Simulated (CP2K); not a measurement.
**SrHfN2 at PBE/SZV: moving one setting at a time**

Which settings matter? One reference run, then one change at a time; some changes are unwise on purpose.

Method: PBE/SZV, atoms fixed, no spin polarisation, in CP2K 2026.2.

### 1 The starting structure

It takes space group P3m1 (No. 156, trigonal). The conventional cell has a = 3.683 Å, b = 3.683 Å, c = 6.212 Å, α = 90.00°, β = 90.00°, γ = 120.00°. Around Sr (site symmetry 3m) lie 3 N at 2.37 Å. Hf (site symmetry 3m) has 4 N at 1.91 to 2.19 Å as nearest neighbours. N (site symmetry 3m) has 3 Hf at 2.19 Å as nearest neighbours. N (site symmetry 3m) has 1 Hf at 1.91 Å and 3 Sr at 2.37 Å as nearest neighbours.

Coordinates:

```xyz
4
Lattice="3.6826 0.0000 0.0000 -1.8413 3.1893 0.0000 0.0000 0.0000 6.2118" Properties=species:S:1:pos:R:3 pbc="T T T"
Sr    0.0000    2.1262   -0.0756
Hf    1.8413    1.0631    3.1868
N     0.0000    2.1262    2.6668
N     1.8413    1.0631    5.0925
```

The structure type (II-IV-N2 ordering on wurtzite lattice) is imposed and need not be the compound's stable one.

### 2 The reference run

A small atomic basis brings errors of its own in gap and pressure, and the grid adds noise to the pressure.

run.inp

```
&GLOBAL
 PROJECT run
 RUN_TYPE ENERGY_FORCE
 PRINT_LEVEL LOW
&END GLOBAL
&FORCE_EVAL
 METHOD QS
 STRESS_TENSOR ANALYTICAL
 &DFT
  BASIS_SET_FILE_NAME BASIS_MOLOPT
  POTENTIAL_FILE_NAME GTH_POTENTIALS
  &QS
   EXTRAPOLATION USE_GUESS
  &END QS
  &MGRID
   CUTOFF 500
   REL_CUTOFF 50
  &END MGRID
  &XC
   &XC_FUNCTIONAL PBE
   &END XC_FUNCTIONAL
  &END XC
  &KPOINTS
   SCHEME MONKHORST-PACK 5 5 3
   SYMMETRY F
   FULL_GRID F
  &END KPOINTS
  &SCF
   ADDED_MOS 10
   EPS_SCF 1e-6
   MAX_SCF 80
   &DIAGONALIZATION
   &END DIAGONALIZATION
   &MIXING
    METHOD BROYDEN_MIXING
    ALPHA 0.3
   &END MIXING
   &SMEAR
    METHOD FERMI_DIRAC
    ELECTRONIC_TEMPERATURE [K] 232
   &END SMEAR
   &PRINT
    &ITERATION_INFO
    &END ITERATION_INFO
   &END PRINT
  &END SCF
  &PRINT
   &BAND_STRUCTURE
    FILE_NAME bands.bs
    ADDED_MOS 6
    &KPOINT_SET
     UNITS B_VECTOR
     SPECIAL_POINT 0.00000000 0.00000000 0.00000000
     NPOINTS 0
    &END KPOINT_SET
    &KPOINT_SET
     UNITS B_VECTOR
     SPECIAL_POINT 0.50000000 0.00000000 0.00000000
     NPOINTS 0
    &END KPOINT_SET
    &KPOINT_SET
     UNITS B_VECTOR
     SPECIAL_POINT 0.33333333 0.33333333 0.00000000
     NPOINTS 0
    &END KPOINT_SET
    &KPOINT_SET
     UNITS B_VECTOR
     SPECIAL_POINT 0.00000000 0.00000000 0.50000000
     NPOINTS 0
    &END KPOINT_SET
    &KPOINT_SET
     UNITS B_VECTOR
     SPECIAL_POINT 0.50000000 0.00000000 0.50000000
     NPOINTS 0
    &END KPOINT_SET
    &KPOINT_SET
     UNITS B_VECTOR
     SPECIAL_POINT 0.33333333 0.33333333 0.50000000
     NPOINTS 0
    &END KPOINT_SET
   &END BAND_STRUCTURE
  &END PRINT
 &END DFT
 &SUBSYS
  &CELL
   A 3.68264491 0.00000000 0.00000000
   B -1.84132245 3.18926404 0.00000000
   C 0.00000000 0.00000000 6.21177433
  &END CELL
  &COORD
   SCALED
   Sr 0.33333333 0.66666667 -0.01217320
   Hf 0.66666667 0.33333333 0.51303337
   N 0.33333333 0.66666667 0.42931996
   N 0.66666667 0.33333333 0.81981987
  &END COORD
  &KIND Sr
   BASIS_SET SZV-MOLOPT-SR-GTH
   POTENTIAL GTH-PBE
  &END KIND
  &KIND Hf
   BASIS_SET SZV-MOLOPT-SR-GTH
   POTENTIAL GTH-PBE
  &END KIND
  &KIND N
   BASIS_SET SZV-MOLOPT-SR-GTH
   POTENTIAL GTH-PBE
  &END KIND
 &END SUBSYS
 &PRINT
  &STRESS_TENSOR
  &END STRESS_TENSOR
  &FORCES
  &END FORCES
 &END PRINT
&END FORCE_EVAL
```

On the command line:

```
cp2k.psmp -i run.inp
```

What it wrote, shortened:

```text
[...]
 CP2K| version string:                                       CP2K version 2026.2
[...]
                             - Atoms:                                          4
[...]
                             - Spherical basis functions:                     23
[...]
 Number of electrons:                                                         32
[...]
     1 NoMix/Diag. 0.30E+00    0.3     1.75402954      -100.1278852056 -1.00E+02
[...]
    16 Broy./Diag. 0.30E+00    0.5     0.00000047       -99.6498950607 -1.50E-06
  *** SCF run converged in    16 steps ***
[...]
  Overlap energy of the core charge distribution:               0.00000016321556
  Self energy of the core charge distribution:               -181.00964670756980
  Core Hamiltonian energy:                                     45.54335527141128
  Hartree energy:                                              51.80642599213498
  Exchange-correlation energy:                                -15.99002977314231
  Electronic entropic energy:                                  -0.00000000670333
  Fermi energy:                                                 0.36961605380396
  Total energy:                                               -99.64989506065369
  Total energy (extrapolated to T->0):                        -99.64989505730203
[...]
 ENERGY| Total FORCE_EVAL ( QS ) energy [hartree]            -99.649897051618609
 FORCES| Atomic forces [hartree/bohr]
 FORCES|   Atom     x               y               z               |f|
 FORCES|      1  8.05341702E-09  4.29736608E-07  3.07923800E-02   3.07923800E-02
 FORCES|      2 -2.42560931E-07 -1.27051226E-07  1.18362668E-02   1.18362668E-02
 FORCES|      3  3.70603348E-08  3.08335536E-07  1.73475321E-02   1.73475321E-02
 FORCES|      4 -6.13876619E-09 -4.93495350E-07 -5.92376521E-02   5.92376521E-02
 FORCES| Sum    -2.03585945E-07  1.17525568E-07  7.38526858E-04
 FORCES| Total atomic force                                       7.38526895E-04
 STRESS| Analytical stress tensor [bar]
 STRESS|                        x                   y                   z
 STRESS|      x        1.01102342426E+05  -4.53709545228E-01  -1.20563443109E-01
 STRESS|      y       -4.53709545228E-01   1.01104311540E+05   3.14791253842E-01
 STRESS|      z       -1.20563443109E-01   3.14791253842E-01  -8.41022753332E+03
 STRESS| 1/3 Trace                                             6.45988088110E+04
 STRESS| Determinant                                          -8.59683595551E+13
[...]
```

It took 9.5 s on 2 threads of Arm Neoverse V1, shared host; peak memory 0.28 GiB.

Gap 0.32 eV; pressure 6.5 GPa.

### 3 Change: KPOINTS = 3x3x3

run.inp, as its differences from that of step 2:

```diff
@@ -23,3 +23,3 @@
   &KPOINTS
-   SCHEME MONKHORST-PACK 5 5 3
+   SCHEME MONKHORST-PACK 3 3 3
    SYMMETRY F
```

On the command line:

```
cp2k.psmp -i run.inp
```

What it wrote, shortened:

```text
[...]
 CP2K| version string:                                       CP2K version 2026.2
[...]
                             - Atoms:                                          4
[...]
                             - Spherical basis functions:                     23
[...]
 Number of electrons:                                                         32
[...]
     1 NoMix/Diag. 0.30E+00    0.3     2.07028229      -100.1278852056 -1.00E+02
[...]
    17 Broy./Diag. 0.30E+00    0.4     0.00000032       -99.6502803287 -1.65E-06
  *** SCF run converged in    17 steps ***
[...]
  Overlap energy of the core charge distribution:               0.00000016321556
  Self energy of the core charge distribution:               -181.00964670756980
  Core Hamiltonian energy:                                     45.54436059476829
  Hartree energy:                                              51.80557932485017
  Exchange-correlation energy:                                -15.99057370337585
  Electronic entropic energy:                                  -0.00000000063081
  Fermi energy:                                                 0.36680736778045
  Total energy:                                               -99.65028032874245
  Total energy (extrapolated to T->0):                        -99.65028032842706
[...]
 ENERGY| Total FORCE_EVAL ( QS ) energy [hartree]            -99.650282427628582
 FORCES| Atomic forces [hartree/bohr]
 FORCES|   Atom     x               y               z               |f|
 FORCES|      1  7.79935997E-09  3.93496502E-07  3.10379070E-02   3.10379070E-02
 FORCES|      2 -2.45554738E-07 -1.61592637E-07  1.14238675E-02   1.14238675E-02
 FORCES|      3  3.80405055E-08  3.22803168E-07  1.87065313E-02   1.87065313E-02
 FORCES|      4 -7.79508390E-09 -4.34904674E-07 -6.04353648E-02   6.04353648E-02
 FORCES| Sum    -2.07509957E-07  1.19802359E-07  7.32940940E-04
 FORCES| Total atomic force                                       7.32940980E-04
[...]
```

It took 9 s on 2 threads of Arm Neoverse V1, shared host; peak memory 0.28 GiB.

Against the reference run the gap moves by 0.00 eV and the energy by -2.6 meV/atom.

### 4 Change: ALPHA = 0.6

run.inp, as its differences from that of step 3:

```diff
@@ -23,3 +23,3 @@
   &KPOINTS
-   SCHEME MONKHORST-PACK 3 3 3
+   SCHEME MONKHORST-PACK 5 5 3
    SYMMETRY F
@@ -35,3 +35,3 @@
     METHOD BROYDEN_MIXING
-    ALPHA 0.3
+    ALPHA 0.6
    &END MIXING
```

On the command line:

```
cp2k.psmp -i run.inp
```

What it wrote, shortened:

```text
[...]
 CP2K| version string:                                       CP2K version 2026.2
[...]
                             - Atoms:                                          4
[...]
                             - Spherical basis functions:                     23
[...]
 Number of electrons:                                                         32
[...]
     1 NoMix/Diag. 0.60E+00    0.3     1.75402954      -100.1278852056 -1.00E+02
[...]
    14 Broy./Diag. 0.60E+00    0.5     0.00000076       -99.6498978331 -1.58E-05
  *** SCF run converged in    14 steps ***
[...]
  Overlap energy of the core charge distribution:               0.00000016321556
  Self energy of the core charge distribution:               -181.00964670756980
  Core Hamiltonian energy:                                     45.54335481212067
  Hartree energy:                                              51.80642400158629
  Exchange-correlation energy:                                -15.99003009573137
  Electronic entropic energy:                                  -0.00000000670303
  Fermi energy:                                                 0.36961594063276
  Total energy:                                               -99.64989783308143
  Total energy (extrapolated to T->0):                        -99.64989782972991
[...]
 ENERGY| Total FORCE_EVAL ( QS ) energy [hartree]            -99.649897051637652
 FORCES| Atomic forces [hartree/bohr]
 FORCES|   Atom     x               y               z               |f|
 FORCES|      1  8.05343680E-09  4.29736517E-07  3.07923072E-02   3.07923072E-02
 FORCES|      2 -2.42561043E-07 -1.27051193E-07  1.18361696E-02   1.18361696E-02
 FORCES|      3  3.70603488E-08  3.08335634E-07  1.73474067E-02   1.73474067E-02
 FORCES|      4 -6.13877902E-09 -4.93495335E-07 -5.92373566E-02   5.92373566E-02
 FORCES| Sum    -2.03586036E-07  1.17525623E-07  7.38526866E-04
 FORCES| Total atomic force                                       7.38526903E-04
[...]
```

It took 8.5 s on 2 threads of Arm Neoverse V1, shared host; peak memory 0.28 GiB.

Against the reference run the gap moves by 0.00 eV and the energy by 0.0 meV/atom.

### 5 Change: EPS_SCF = 1e-4

run.inp, as its differences from that of step 4:

```diff
@@ -29,3 +29,3 @@
    ADDED_MOS 10
-   EPS_SCF 1e-6
+   EPS_SCF 1e-4
    MAX_SCF 80
@@ -35,3 +35,3 @@
     METHOD BROYDEN_MIXING
-    ALPHA 0.6
+    ALPHA 0.3
    &END MIXING
```

On the command line:

```
cp2k.psmp -i run.inp
```

What it wrote, shortened:

```text
[...]
 CP2K| version string:                                       CP2K version 2026.2
[...]
                             - Atoms:                                          4
[...]
                             - Spherical basis functions:                     23
[...]
 Number of electrons:                                                         32
[...]
     1 NoMix/Diag. 0.30E+00    0.3     1.75402954      -100.1278852056 -1.00E+02
[...]
    10 Broy./Diag. 0.30E+00    0.5     0.00004818       -99.6497941615 -5.53E-05
  *** SCF run converged in    10 steps ***
[...]
  Overlap energy of the core charge distribution:               0.00000016321556
  Self energy of the core charge distribution:               -181.00964670756980
  Core Hamiltonian energy:                                     45.54340046413726
  Hartree energy:                                              51.80647283449589
  Exchange-correlation energy:                                -15.99002090919234
  Electronic entropic energy:                                  -0.00000000667054
  Fermi energy:                                                 0.36962081433559
  Total energy:                                               -99.64979416154731
  Total energy (extrapolated to T->0):                        -99.64979415821203
[...]
 ENERGY| Total FORCE_EVAL ( QS ) energy [hartree]            -99.649897049664148
 FORCES| Atomic forces [hartree/bohr]
 FORCES|   Atom     x               y               z               |f|
 FORCES|      1  8.05282181E-09  4.29734584E-07  3.07881340E-02   3.07881340E-02
 FORCES|      2 -2.42565559E-07 -1.27044877E-07  1.18260427E-02   1.18260427E-02
 FORCES|      3  3.70640565E-08  3.08333291E-07  1.73469947E-02   1.73469947E-02
 FORCES|      4 -6.13788915E-09 -4.93497045E-07 -5.92226234E-02   5.92226234E-02
 FORCES| Sum    -2.03586570E-07  1.17525954E-07  7.38547958E-04
 FORCES| Total atomic force                                       7.38547996E-04
[...]
```

Wall time 6.5 s (2 threads of Arm Neoverse V1, shared host); peak memory 0.28 GiB.

Against the reference run the gap moves by 0.00 eV and the energy by 0.0 meV/atom.

### 6 Change: XC_FUNCTIONAL = PADE

run.inp, as its differences from that of step 5:

```diff
@@ -19,3 +19,3 @@
   &XC
-   &XC_FUNCTIONAL PBE
+   &XC_FUNCTIONAL PADE
    &END XC_FUNCTIONAL
@@ -29,3 +29,3 @@
    ADDED_MOS 10
-   EPS_SCF 1e-4
+   EPS_SCF 1e-6
    MAX_SCF 80
```

On the command line:

```
cp2k.psmp -i run.inp
```

What it wrote, shortened:

```text
[...]
 CP2K| version string:                                       CP2K version 2026.2
[...]
                             - Atoms:                                          4
[...]
                             - Spherical basis functions:                     23
[...]
 Number of electrons:                                                         32
[...]
     1 NoMix/Diag. 0.30E+00    0.3     1.70027815       -99.8752861750 -9.99E+01
[...]
    15 Broy./Diag. 0.30E+00    0.4     0.00000049       -99.3693210445 -5.95E-06
  *** SCF run converged in    15 steps ***
[...]
  Overlap energy of the core charge distribution:               0.00000016321556
  Self energy of the core charge distribution:               -181.00964670756980
  Core Hamiltonian energy:                                     45.43653122098984
  Hartree energy:                                              51.88518075993256
  Exchange-correlation energy:                                -15.68138633747840
  Electronic entropic energy:                                  -0.00000014356299
  Fermi energy:                                                 0.36169231135187
  Total energy:                                               -99.36932104447224
  Total energy (extrapolated to T->0):                        -99.36932097269074
[...]
 ENERGY| Total FORCE_EVAL ( QS ) energy [hartree]            -99.369332382883471
 FORCES| Atomic forces [hartree/bohr]
 FORCES|   Atom     x               y               z               |f|
 FORCES|      1  9.28871991E-09  4.21182417E-07  2.92911623E-02   2.92911623E-02
 FORCES|      2 -2.60686793E-07 -1.17157808E-07  1.26435426E-02   1.26435426E-02
 FORCES|      3  3.19901011E-08  3.14840700E-07  2.20779229E-02   2.20779229E-02
 FORCES|      4 -9.73034358E-09 -4.86575530E-07 -6.38263599E-02   6.38263599E-02
 FORCES| Sum    -2.29138315E-07  1.32289779E-07  1.86267934E-04
 FORCES| Total atomic force                                       1.86268122E-04
[...]
```

It took 8 s on 2 threads of Arm Neoverse V1, shared host; peak memory 0.28 GiB.

Totals of another method or basis aren't compared here.

### 7 Change: REL_CUTOFF = 30

run.inp, as its differences from that of step 6:

```diff
@@ -16,6 +16,6 @@
    CUTOFF 500
-   REL_CUTOFF 50
+   REL_CUTOFF 30
   &END MGRID
   &XC
-   &XC_FUNCTIONAL PADE
+   &XC_FUNCTIONAL PBE
    &END XC_FUNCTIONAL
```

On the command line:

```
cp2k.psmp -i run.inp
```

What it wrote, shortened:

```text
[...]
 CP2K| version string:                                       CP2K version 2026.2
[...]
                             - Atoms:                                          4
[...]
                             - Spherical basis functions:                     23
[...]
 Number of electrons:                                                         32
[...]
     1 NoMix/Diag. 0.30E+00    0.3     1.75402985      -100.1279317137 -1.00E+02
[...]
    16 Broy./Diag. 0.30E+00    0.4     0.00000048       -99.6499479764 -1.47E-06
  *** SCF run converged in    16 steps ***
[...]
  Overlap energy of the core charge distribution:               0.00000016321556
  Self energy of the core charge distribution:               -181.00964670756980
  Core Hamiltonian energy:                                     45.54337578012803
  Hartree energy:                                              51.80634545090992
  Exchange-correlation energy:                                -15.99002265646471
  Electronic entropic energy:                                  -0.00000000666217
  Fermi energy:                                                 0.36961498306612
  Total energy:                                               -99.64994797644320
  Total energy (extrapolated to T->0):                        -99.64994797311212
[...]
 ENERGY| Total FORCE_EVAL ( QS ) energy [hartree]            -99.649949967277266
 FORCES| Atomic forces [hartree/bohr]
 FORCES|   Atom     x               y               z               |f|
 FORCES|      1 -7.23700711E-07  8.52218446E-07  3.11091868E-02   3.11091868E-02
 FORCES|      2 -9.25869316E-07  2.67714087E-07  1.19287937E-02   1.19287937E-02
 FORCES|      3 -1.38350974E-06  1.12853138E-06  1.71218972E-02   1.71218973E-02
 FORCES|      4  4.89252143E-07 -7.77976854E-07 -5.91352642E-02   5.91352642E-02
 FORCES| Sum    -2.54382762E-06  1.47048706E-06  1.02461345E-03
 FORCES| Total atomic force                                       1.02461766E-03
[...]
```

It took 8.1 s on 2 threads of Arm Neoverse V1, shared host; peak memory 0.28 GiB.

Against the reference run the gap moves by 0.00 eV and the energy by -0.4 meV/atom.

### 8 Change: MAX_SCF = 2

run.inp, as its differences from that of step 7:

```diff
@@ -16,3 +16,3 @@
    CUTOFF 500
-   REL_CUTOFF 30
+   REL_CUTOFF 50
   &END MGRID
@@ -30,3 +30,3 @@
    EPS_SCF 1e-6
-   MAX_SCF 80
+   MAX_SCF 2
    &DIAGONALIZATION
```

On the command line:

```
cp2k.psmp -i run.inp
```

What it wrote:

```text
[... start of the log left out ...]
 * /| |                                                                        *
 *******************************************************************************

 ===== Routine Calling Stack =====

            4 scf_env_do_scf
            3 qs_energies
            2 qs_forces
            1 CP2K

Program received signal SIGABRT: Process abort signal.

Backtrace for this error:
#0  0x5ffb4226f957 in ???
#1  0x5ffb62b24cac in __pthread_kill_implementation
#2  0x5ffb62acbfb7 in raise
#3  0x5ffb62ab5d37 in abort
#4  0x5ffb42942d83 in ???
#5  0x5ffb42944297 in ???
#6  0x5ffb438199ab in ???
#7  0x5ffb43823c7b in ???
#8  0x5ffb4369555b in ???
#9  0x5ffb42524d13 in ???
#10  0x5ffb4231a0cf in ???
#11  0x5ffb42bf745f in ???
#12  0x5ffb42bf9d0b in ???
#13  0x5ffb42310db3 in ???
#14  0x5ffb4230ef13 in ???
#15  0x5ffb62ab6573 in __libc_start_call_main
#16  0x5ffb62ab6657 in __libc_start_main_impl
#17  0x5ffb4230f06f in ???
#18  0xffffffffffffffff in ???
```

It took 1.7 s on 2 threads of Arm Neoverse V1, shared host; peak memory 0.27 GiB.

The run did not converge: «SCF run NOT converged».

### 9 What moved

| change | ends | gap (eV) | energy (meV/atom) | pressure (GPa) | time |
| --- | --- | --- | --- | --- | --- |
| none | converged | 0.32 | 0 | 6.5 | 9.5 s |
| KPOINTS = 3x3x3 | converged | 0.00 | -2.6 | -0.2 | 9 s |
| ALPHA = 0.6 | converged | 0.00 | 0.0 | 0.0 | 8.5 s |
| EPS_SCF = 1e-4 | converged | 0.00 | 0.0 | 0.0 | 6.5 s |
| XC_FUNCTIONAL = PADE | converged | -0.14 | – | -4.4 | 8 s |
| REL_CUTOFF = 30 | converged | 0.00 | -0.4 | 0.0 | 8.1 s |
| MAX_SCF = 2 | not converged | – | – | – | 1.7 s |

The first row holds values, the others changes from it. Keys are the program's: temperature in eV (tblite) or K (CP2K), cutoffs in Ry, CUTOFP in Å. Among the numerical settings, KPOINTS = 3x3x3 moves the energy most (-2.6 meV/atom). 1 of the 6 changes gave no result. The changed runs test settings; they are no properties of the crystal.
